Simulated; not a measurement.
## Trial structures of Si2Sn: starts and ends

Computed with DFT PBE, scalar-relativistic, plane waves, PAW. All cells share a 420 eV cutoff and Γ-centred k meshes spaced about 0.3 Å⁻¹ or finer (0.25 for metals, 2π included). No spin polarisation in the final relaxations.

Each guess was relaxed in cell and atoms at zero pressure, within the symmetry of its start. All energies are static (0 K, no zero-point motion). Coordination counts Si atoms around Sn (those within 1.25 times the shortest such distance or 1.15 times the sum of covalent radii; the shortest distance is added where it exceeds 1.18 times the sum of covalent radii).

```
guess                            made from  start group  V start (Å³/atom)  end group  V end (Å³/atom)  coordination at the end  gap on mesh (eV)  E over the lowest end (meV/atom)
    1  a cell proposed by chemical analogy        P-3m1               24.2          ?                ?                        ?                 ?                                 ?
    2  a cell proposed by chemical analogy         Imma               24.2       Imma             24.8                     Sn 2                 0                                 0
    3  a cell proposed by chemical analogy        P-3m1               24.2      P-3m1             24.7                     Sn 1                 0                                74
    4  a cell proposed by chemical analogy        P-3m1               21.8      P-3m1             20.8          Sn 6 from 3.0 Å                 0                               112
```

Guess 1 as it starts:

```
Si Sn
1.0
     4.09000    0.00000    0.00000
    -2.04500    3.54204    0.00000
     0.00000    0.00000   10.02000
Si Sn
4 2
Direct
  0.33333 0.66667 0.54170
  0.66667 0.33333 0.45830
  0.66667 0.33333 0.20830
  0.33333 0.66667 0.79170
  0.00000 0.00000 0.12500
  0.00000 0.00000 0.87500
```

Question: Fill in the missing row: what does this guess relax into, and where does it rank?

Answer: It ends in Si and Sn ordered on diamond sites, space group P-3m1 (No. 164), with a = 4.149 Å, c = 10.173 Å, 25.3 Å³/atom and no gap. It lies 8 meV/atom over the lowest end, within the noise of guess 2 and below guess 3. Counting Si atoms around Sn, this end has Sn 3 and the lowest (guess 2) has Sn 2.

```yaml
crystal:
  lattice:
    - [4.14871, 0.00000, 0.00000]
    - [-2.07435, 3.59289, 0.00000]
    - [0.00000, 0.00000, 10.17278]
  atoms:
    - { symbol: Si, position: [0.33333, 0.66667, 0.53463] }
    - { symbol: Si, position: [0.66667, 0.33333, 0.46537] }
    - { symbol: Si, position: [0.66667, 0.33333, 0.23313] }
    - { symbol: Si, position: [0.33333, 0.66667, 0.76687] }
    - { symbol: Sn, position: [0.00000, 0.00000, 0.14027] }
    - { symbol: Sn, position: [0.00000, 0.00000, 0.85973] }
```

Energies over the elements count from the elements' standard structures at the same level, with no fitted energy shifts. The references include grey tin.

Question: Is the lowest end bound against the elements?

Answer: No: its formation energy is +0.13 eV/atom. The separate elements lie lower, so it is unstable against them.

For metals, differences of a few meV/atom aren't resolved. The zero gap of Imma, P-3m1 at 25.3 Å³/atom may come from the functional, which often closes small gaps. Cells relaxed within their symmetry can be saddle points. A lower structure may well exist outside this small set. Some structure types and database cells were kept out of the candidates from the start, so a known form may be missing.

The positive formation energy fits the known near-immiscibility of silicon and tin. Both are group 14 elements with similar electronegativities, so Si–Sn bonds bring little ionic gain to offset the cost of fitting two very different atomic sizes into one tetrahedral network. The relaxed guess 1 shows this strain directly: its Si–Si bonds within the buckled layer are stretched by the shared in-plane lattice, while those along c stay close to their length in silicon.

Energy doesn't simply follow the number of Si neighbours around Sn. Guesses 1 and 2 are effectively tied despite different counts, whereas guess 3, with Sn 1, lies clearly higher, probably because its tin is gathered into regions that match the silicon poorly. Guess 4 gains density but has only long Si–Sn contacts, which suggests that directional sp³ bonding has been traded for more metallic bonding. Its smaller volume would favour it under compression, but these zero-pressure energies don't establish a transition.

Cost: 8 of the runs behind this (PBE cell relaxation; inputs of 3 to 6 atoms) took 7.3 s to 2.6 min of wall time each (median 28 s), on one thread of Intel Xeon Platinum 8488C (Sapphire Rapids). Launch command: `dft run input.yaml --threads 1 --pin off --max-ram 2560MiB --backend cpu --events-out ev --progress --plain --runs-dir out`. The hosts were shared, and the program was a development build.
